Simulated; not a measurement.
Computed with an electronic-structure code, DFT PBE, scalar-relativistic, plane waves, PAW. All cells share a 420 eV cutoff and Γ-centred k meshes spaced about 0.3 Å⁻¹ or finer (0.25 for metals, 2π included). No spin polarisation in the final relaxations.

These are static total energies at zero pressure. All come from trial cells, and lower structures may exist.

Problem. Order these relaxed structures of ZrInSe₃ by energy, lowest first, with the energy over the lowest of them.
A.

```
Zr In Se
1.0
     1.96824    1.13636   10.49053
    -1.96824    1.13636   10.49053
     0.00000   -2.27273   10.49053
Zr In Se
1 1 3
Direct
  0.28184 0.28184 0.28184
  0.47824 0.47824 0.47824
  0.56446 0.56446 0.56446
  0.76909 0.76909 0.76909
  0.99587 0.99587 0.99587
```

B.

```
Zr In Se
1.0
     1.90218   -6.53245    0.00000
     1.90218    6.53245    0.00000
     0.00000    0.00000   10.17128
Zr In Se
2 2 6
Cartesian
  0.0000 0.0000 0.0000
  0.0000 0.0000 5.0856
  1.9022 3.1141 7.6285
  1.9022 -3.1141 2.5428
  1.9022 -5.5328 7.6285
  1.9022 5.5328 2.5428
  1.9022 -1.7909 9.5642
  1.9022 1.7909 4.4786
  1.9022 1.7909 0.6071
  1.9022 -1.7909 5.6927
```

C.

```
Zr In Se
1.0
     3.45461    1.99452    6.51424
    -3.45461    1.99452    6.51424
     0.00000   -3.98904    6.51424
Zr In Se
2 2 6
Direct
  0.84110 0.84110 0.84110
  0.15890 0.15890 0.15890
  0.63743 0.63743 0.63743
  0.36257 0.36257 0.36257
  0.96334 0.56846 0.21497
  0.21497 0.96334 0.56846
  0.56846 0.21497 0.96334
  0.03666 0.43154 0.78503
  0.78503 0.03666 0.43154
  0.43154 0.78503 0.03666
```

Solution. C (0 meV/atom), A (14 meV/atom), B (50 meV/atom). Forms: C ilmenite type, R-3; A R3m; B Cmcm. Counting Se atoms around In and Zr (those within 1.25 times the shortest such distance or 1.15 times the sum of covalent radii; a plus sign parts nearer from farther groups): C has Zr 6, In 3+3; A has Zr 6, In 4; B has Zr 6, In 2+6.

For metals, differences of a few meV/atom aren't resolved. Weakly bound directions are ill-defined at this level, which has no dispersion term (R3m), and this can change margins and order among such cells. In R3m an odd number of electrons in the primitive cell allows no gap without spin; a larger cell or a magnetic state could open one. Cells relaxed within their symmetry can be saddle points. Some candidate types were left out of the draw beforehand, so a known form may be missing.

Run times: 6 of the runs behind this (PBE cell relaxation; inputs of 5 to 10 atoms) took 98 s to 20 min of wall time each (median 8.9 min), on one thread of Intel Xeon at 2.5 GHz (Skylake/Cascade Lake). Launch command: `dft run input.yaml --threads 1 --pin off --max-ram 2560MiB --backend cpu --events-out ev --progress --plain --runs-dir out`. The hosts were shared, and the program was a development build.
